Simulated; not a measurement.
Relaxing beryllium (omega (AlB2-type))

These are results of DFT, LDA (PW92), plane waves (420 eV) with PAW, scalar-relativistic, not measurements. (PAW data from PBE, frozen cores regenerated.)

k-point mesh 10×10×14, Fermi-Dirac smearing 0.1 eV, no spin polarisation. Cell and atoms relax.

Starting structure:

```
Be
1.0
     3.57902    0.00000    0.00000
    -1.78951    3.09953    0.00000
     0.00000    0.00000    2.19394
Be
3
Direct
  0.00000 0.00000 0.00000
  0.33333 0.66667 0.50000
  0.66667 0.33333 0.50000
```

Task: What cell does the relaxation end in?

Result: P6/mmm with a = 3.519 Å, c = 2.149 Å (c/a = 0.611); 7.68 Å³ per atom against 8.11 at the start (-5.3 %).

Task: How much energy does the relaxation gain?

Result: 8.5 meV per atom.

Path of the relaxation (the plane waves are chosen anew near the end, which can shift the energy a little):

| step | E − E(final) (meV/atom) | V (Å³/atom) | P (GPa) | max force (eV/Å) |
| --- | --- | --- | --- | --- |
| 0 | 8.48 | 8.113 | -6.08 | 0.000 |
| 1 | 1.71 | 7.872 | -2.82 | 0.000 |
| 2 | -0.02 | 7.668 | 0.19 | 0.000 |
| 3 | -0.04 | 7.682 | 0.01 | 0.000 |
| 4 | -0.04 | 7.682 | 0.00 | 0.000 |
| 5 | 0.00 | 7.682 | -0.01 | 0.000 |

The run behind this (3 atoms in its input) needed 4 s on 2 threads of Intel Xeon Platinum 8259CL (Skylake/Cascade Lake). The host was shared, and the program was a development build.
